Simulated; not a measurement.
## PaC, relaxed from a CuPt-type start to space group Fm-3m (read at 0.02 Å)

Level of theory: DFT, PBE+U (U_eff = 3 eV on Pa 5f), scalar-relativistic, collinear spin; plane waves to 420 eV with PAW datasets, 10×10×10 k-mesh, Gaussian smearing of 0.05 eV. The datasets are the program's generated set soft_2.

```
Pa C
1.0
     1.80666    1.04308    2.95031
    -1.80666    1.04308    2.95031
     0.00000   -2.08616    2.95031
Pa C
1 1
Direct
  0.50000 0.50000 0.50000
  0.00000 0.00000 0.00000
```

This is a trial structure made by placing the elements on a prototype's sites, so it needn't be the stable form.

Magnetic state: non-magnetic, site spin moments none.

The cell is relaxed to zero pressure at this level.

The cell has space group Fm-3m (read at 0.01 Å). In it the stress is 0.00, 0.00, 0.00, 0.00, 0.00, 0.00 GPa and the largest force component 0.000 eV/Å. Each change below starts from this cell, without further relaxation. Stress is in GPa, positive in compression, in the order xx, yy, zz, yz, xz, xy; energies are counted from the cell above and are free energies with the smearing's entropy, which match forces and stress in a metal.

What happens when atom 1 (Pa) is moved by 0.02 Å along y?

The energy changes by 1.3 meV per cell, and the force on it along the shift is -0.129 eV/Å (−F/u = 6.46 eV/Å²). Stress: 0.01, 0.02, 0.02, 0.01, 0.00, 0.00.
```tsv
atom	Fx (eV/Å)	Fy	Fz
Pa1	0.000	-0.129	0.000
C2	0.000	0.129	0.000
```
In a harmonic crystal the energy would rise by −½F·u = ½ × 6.46 × 0.02² eV = 1.3 meV, which matches.

A single strain component, atoms carried along, gave the stress 0.00, 0.03, 0.03, 0.00, -0.45, 1.99. Which component, and about how large?

An engineering strain of -2 % in xy; the energy changes by 4.2 meV per cell.

All atoms and the cell are disturbed at random:
```xyz
2
Lattice="1.7764 1.0468 2.9189 -1.8192 1.0155 2.9561 -0.0485 -2.1170 2.9568" Properties=species:S:1:pos:R:3 pbc="T T T"
Pa   -0.0154   -0.0357    4.4520
C    -0.0302    0.0084   -0.0361
```
Give the energy change, the stress and the forces.

44.9 meV per cell; stress 1.50, -0.23, 1.02, 1.05, 2.95, -2.37 GPa.
```
atom  Fx (eV/Å)      Fy      Fz
 Pa1     -0.445   0.132  -0.506
  C2      0.445  -0.132   0.506
```

These numbers lack spin–orbit coupling. The run wasn't fully tested for a lower electronic state. A U this large suits oxides and halides; in a less ionic compound it may overlocalise the f shell and swell the cell.

Cost: 4 timed runs behind this (inputs of 2 atoms) took 41 s to 2.3 min of wall time each, on 2 threads (processor not recorded). The program was a development build.
